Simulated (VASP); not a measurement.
# TlBr: screened Coulomb integrals of an active space by constrained RPA, by functional

TlBr, molecule in box, 2 atoms in the cell. PBE0, constrained RPA for the effective Coulomb interaction; PAW potentials Br_GW, Tl_d_GW (PBE set).

Room added around the molecule (Å): 9; Target states: HOMO to LUMO+1; Empty bands asked for: 283; Cutoff of the response function (eV): 80.

## Input

INCAR.step1:
```
ENCUT = 350 ; PREC = Accurate
ISMEAR = -1 ; SIGMA = 0.02
LASPH = T ; EDIFF = 1E-7
GGA = PE ; LHFCALC = T
AEXX = 0.25 ; ALGO = Normal
NELM = 150 ; LWAVE = T
LCHARG = F
```

INCAR.step2, as INCAR.step1 but for:
```
- NELM = 150
+ NELM = 40
+ NELMIN = 12
+ NBANDS = 294
+ LOPTICS = T
```

INCAR.step3:
```
ENCUT = 350 ; PREC = Accurate
ISMEAR = -1 ; SIGMA = 0.02
LASPH = T ; GGA = PE
LHFCALC = T ; AEXX = 0.25
ALGO = CRPA ; NBANDS = 296
ENCUTGW = 80 ; PRECFOCK = Fast
LOCALIZED_BASIS = BLOCH ; LWAVE = F
LCHARG = F ; NCRPA_BANDS = 11 12 13
NTARGET_STATES = 11 12 13
```

KPOINTS:
```
k-points
0
Gamma
  1 1 1
```

POSCAR:
```
TlBr
1.0
    9.0000000000      0.0000000000      0.0000000000
    0.0000000000      9.0000000000      0.0000000000
    0.0000000000      0.0000000000     11.6200000000
Br Tl
1 1
Direct
    0.5000000000      0.5000000000      0.3873411800
    0.5000000000      0.5000000000      0.6126588200
```

Commands (each step's output is kept before the next begins):
```
cat potpaw_PBE.64/Br_GW/POTCAR potpaw_PBE.64/Tl_d_GW/POTCAR > POTCAR
cp INCAR.step1 INCAR
mpirun -np 8 vasp_std > vasp.out
cp INCAR.step2 INCAR
mpirun -np 8 vasp_std > vasp.out
cp INCAR.step3 INCAR
mpirun -np 8 vasp_std > vasp.out
```

## Result

- Screened Coulomb integral, mean over all pairs of target states (eV): 6.00
- Bare Coulomb integral, mean over all pairs (eV): 6.76

Target levels:

| Band | Energy (eV) | Occupation |
|---|---|---|
| 11 | -6.85 | 1.00 |
| 12 | -1.31 | 0.00 |
| 13 | -1.31 | 0.00 |

Screened density-density integrals (eV):

| Band | 11 | 12 | 13 |
|---|---|---|---|
| 11 | 7.20 | 5.59 | 5.59 |
| 12 | 5.59 | 6.46 | 5.77 |
| 13 | 5.59 | 5.77 | 6.46 |

Screened exchange integrals (eV):

| Band | 11 | 12 | 13 |
|---|---|---|---|
| 11 | 7.20 | 0.22 | 0.22 |
| 12 | 0.22 | 6.46 | 0.35 |
| 13 | 0.22 | 0.35 | 6.46 |

Bare density-density integrals (eV):

| Band | 11 | 12 | 13 |
|---|---|---|---|
| 11 | 8.95 | 6.03 | 6.03 |
| 12 | 6.03 | 7.34 | 6.54 |
| 13 | 6.03 | 6.54 | 7.34 |

Limits: bands 12 and 13 have equal energies, and equal levels are mixed arbitrarily, so single integrals with them aren't fixed.

VASP 6.6.1 took 109 s on 8 cores (Intel Xeon Platinum 8488C (Sapphire Rapids)), a shared host.
